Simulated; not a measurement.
Formation energy of EuP, relaxed from a wurtzite start to space group P6_3/mmc (read at 0.02 Å)

Level of theory: DFT, PBEsol, scalar-relativistic, collinear spin; plane waves to 420 eV with PAW datasets, Γ-centred 8×8×4 mesh, 0.05 eV Gaussian smearing; PAW files: the program's generated set soft_2.

This is a trial structure: such lanthanide and actinide compounds mostly take the rock-salt structure.

Symmetry: P6_3/mmc, No. 194, hexagonal system. Conventional cell: a = 4.904 Å, b = 4.904 Å, c = 5.700 Å, α = 90.00°, β = 90.00°, γ = 120.00°. Eu (site symmetry -6m2) is surrounded by 5 P at 2.83 to 2.85 Å. P (site symmetry -6m2) is surrounded by 5 Eu at 2.83 to 2.85 Å. (Shells end 15 % past the nearest neighbour.)

The elements were computed in their standard states with the same datasets, cutoff and functional. The compound's run is ferromagnetic, with site spin moments Eu 6.37; P -0.20 μB. Total energies depend on the potentials used, so only differences within one code and one set of settings carry meaning.

Energy of the relaxed cell (4 atoms, smearing extrapolated to zero): -18812.505 eV. Elements, in eV/atom: Eu -8664.407, P -740.037.

Question: What is the formation energy?

Answer: [-18812.505 − (2 × -8664.407 + 2 × -740.037)] / 4 = -0.90 eV/atom, or -87 kJ per mole of atoms.

The value is for 0 K, without zero-point energy. A negative value shows stability against the elements alone, not against other compounds or structures.

Formal charges Eu³⁺, P³⁻ leave Eu³⁺ with an open 4f⁶ shell. Nothing in this functional splits the part-filled shell enough, so f states lie at the Fermi level.

Without a U the 4f levels of Eu lie too near the Fermi level, so their share of the states there, and what hangs on it, is overstated. Spin–orbit coupling, which matters for such heavy elements, is left out. The run wasn't fully tested for a lower electronic state. Site moments are of spin, integrated over atomic spheres. For an f⁶ shell, the formal count of Eu here, Hund's rules give L = S = 3 and J = 0, a non-magnetic ion. Spin-polarised DFT, with or without U, favours a large spin moment instead, a known failure, so moments and magnetic energies here aren't predictions. Only parallel moments were tried, so the real magnetic order may be another.

Run time: the run behind this (4 atoms in its input, 2 SCF iterations) needed 56 s of wall time on 4 threads (processor not recorded). The program was a development build.
